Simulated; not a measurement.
Computed with an electronic-structure code (plane waves, PAW, 500 eV cutoff): r²SCAN, scalar-relativistic, collinear spin, Γ-centred 12×12×12 mesh, 0.05 eV Gaussian smearing. The datasets are the program's generated set soft_2.

The calculation on XN, where X is one element, gave:

```
Space group                                           : Fm-3m (No. 225)
Conventional cell                                     : a = 5.041 Å, b = 5.041 Å, c = 5.041 Å, α = 90.00°, β = 90.00°, γ = 90.00°
Volume                                                : 16.01 Å³/atom
Band gap                                              : zero (metallic)
Density of states at the Fermi level                  : about 1 states/(eV·atom)
Magnetic state                                        : ferromagnetic
Site spin moments                                     : X 6.24; N -0.46 μB
Spin moment of the cell                               : 6.00 μB
Bader charges                                         : X 1.67; N -1.67 e
f electrons (orthogonalised atomic orbitals)          : X 6.50
Formation energy from the elements (0 K, uncorrected) : -1.12 eV/atom
Bulk modulus (Birch–Murnaghan)                        : 124 GPa
Pressure derivative B0′                               : 4.6
```

Sites: X on 4b, N on 4a.

Problem. Which element is X?
A. Sm
B. Gd
C. Eu
D. Tb

Solution. C. X is Eu, so the compound is EuN.

The start was a prototype's sites filled with these elements; the Crystallography Open Database holds the compound in this structure.

Without a U the 4f levels of Eu lie too near the Fermi level, so their share of the states there, and what hangs on it, is overstated. Scalar-relativistic only: spin–orbit splittings of the heavy atoms' levels are missing. The run wasn't fully tested for a lower electronic state. Site moments are of spin, integrated over atomic spheres. For an f⁶ shell, the formal count of Eu here, Hund's rules give L = S = 3 and J = 0, a non-magnetic ion. Spin-polarised DFT, with or without U, favours a large spin moment instead, a known failure, so moments and magnetic energies here aren't predictions.

Time and hardware: 6 of the runs behind this (r2SCAN single point; inputs of 2 atoms) needed 60 to 82 s of wall time each (median 72 s), on 2 threads of Arm Neoverse V1. Launch command: `dft run input.yaml --threads 2 --pin off --max-ram 2662MiB --backend cpu --events-out ev --progress --plain --runs-dir out`. The hosts were shared, so the times are rough. The program was a development build.
